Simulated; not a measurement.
K2Se in the antifluorite structure, relaxed with r2SCAN: it is cubic, Fm-3m (No. 225); conventional cell a = 7.681 Å, 37.76 Å³ an atom. Se is surrounded by 8 K at 3.33 Å; K is surrounded by 4 Se at 3.33 Å. One-shot G0W0@r2SCAN in a plane-wave code on a 4×4×4 mesh (contour deformation, no spin-orbit coupling), from an r2SCAN gap of 2.544 eV over the mesh points (the G0W0 gap is indirect on the mesh); the number N of bands summed and the screening cutoff rise together. The values are computed, spin-unpolarised, and not measurements.

```tsv
N	cutoff (eV)	1000/N	G0W0 gap (eV)
274	100	3.650	3.820
638	180	1.567	3.931
```

**Question.** Lay a straight line in 1000/N through these rows.

**Answer.** The slope is -0.0533 eV per unit of 1000/N and the intercept 4.015 eV.

**Question.** Predict the gap at N = 1222 (260 eV).

**Answer.** 4.015 + (-0.0533) × 0.818 = 3.971 eV; the run gives 3.964 eV, -0.007 eV from the line.

**Question.** With that run's result added, what limit do the last two rows suggest?

**Answer.** Their slope is (3.964 − 3.931)/(0.818 − 1.567) = -0.0441, which meets 1/N = 0 at 4.00 eV, against 4.015 eV from the first line. The slope flattens, so the first line overshoots; the k mesh isn't extrapolated.

The runs are scalar-relativistic, without spin-orbit coupling.

Timing: 3 timed runs behind this (inputs of 3 atoms) needed 15 to 34 s of wall time each, on one NVIDIA H100 GPU, with 2 threads of AMD EPYC 7R13 (Zen 3). The hosts were shared with other jobs. The program was a development build.
